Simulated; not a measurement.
All numbers below come from DFT PBE, scalar-relativistic, plane waves, PAW. Cutoff 420 eV, Γ-centred meshes of about 0.25 Å⁻¹ or finer for metals and 0.3 Å⁻¹ for insulators (2π included), Gaussian smearing. No spin polarisation.

All energies are static (0 K, no zero-point motion).

Two relaxed structures of BeCd3Te4:

A.

```
Be Cd Te
1.0
     6.37505    0.00000    0.00000
     0.00000    6.37505    0.00000
     0.00000    0.00000    6.37505
Be Cd Te
1 3 4
Direct
  0.00000 0.00000 0.00000
  0.50000 0.00000 0.50000
  0.00000 0.50000 0.50000
  0.50000 0.50000 0.00000
  0.22653 0.77347 0.77347
  0.77347 0.77347 0.22653
  0.77347 0.22653 0.77347
  0.22653 0.22653 0.22653
```

B.

```
Be Cd Te
1.0
     4.46480    0.00000    0.00000
     0.00000    4.46480    0.00000
     0.00000    0.00000   13.03795
Be Cd Te
1 3 4
Direct
  0.00000 0.00000 0.00000
  0.50000 0.50000 0.23184
  0.50000 0.50000 0.76816
  0.00000 0.00000 0.50000
  0.00000 0.50000 0.09623
  0.50000 0.00000 0.90377
  0.50000 0.00000 0.36589
  0.00000 0.50000 0.63411
```

Problem. Which form is favoured at zero pressure, and by what margin per atom?

Solution. A is lower, by 18 meV/atom. A has Be and Cd ordered on zinc blende sites, space group P-43m (No. 215), 32.4 Å³/atom and a gap of 1.11 eV on its mesh; B has Be and Cd ordered on zinc blende sites, space group P-4m2 (No. 115), 32.5 Å³/atom and a gap of 0.94 eV. Counting Te atoms around Be and Cd (those within 1.25 times the shortest such distance or 1.15 times the sum of covalent radii), A and B both have Be 4, Cd 4. Both come from trial cells of a structure search, whose lowest cell (Pmn2_1, 32.2 Å³/atom) lies 15 meV/atom below the lower of the two.

Spin–orbit coupling, which can matter for Te, is left out. Kohn–Sham gaps at this level usually fall short of measured ones. The missing spin–orbit coupling can work the other way here. With atoms moved at random, A came back. B had no clear such test and can be a saddle point. Some types were kept out of the candidates beforehand, so the set may lack a known form.

The preference for A most likely reflects how each ordering accommodates the size mismatch between Be and Cd, since coordination numbers and volumes are nearly the same. In A every Te binds one Be and three Cd, so it can shift towards Be along the bond and leave the BeTe₄ tetrahedron regular. In B the Be atoms fill whole (001) layers whose in-plane spacing is held open by the Cd layers. Te can approach Be only along the stacking axis, which leaves the Be–Te bonds longer and the tetrahedra flattened.

The smaller gap of B probably comes from the tetragonal splitting of the Te p valence states, together with conduction states concentrated in the Cd-rich slabs.

The 18 meV/atom therefore ranks two cation orderings and does not make A the ground state, as the Pmn2_1 cell is lower still. Whether any of these orderings would resist separation into BeTe and CdTe, which the size mismatch favours, remains open.

Timing: 3 of the runs behind this (PBE cell relaxation; inputs of 8 to 16 atoms) needed 43 s to 2.8 min of wall time each, on 1 to 4 threads of Intel Xeon Platinum 8259CL (Skylake/Cascade Lake). Launch command of the longest: `dft run input.yaml --threads 1 --pin off --max-ram 2560MiB --backend cpu --events-out ev --progress --plain --runs-dir out`. The hosts were shared with other jobs. The program was a development build.
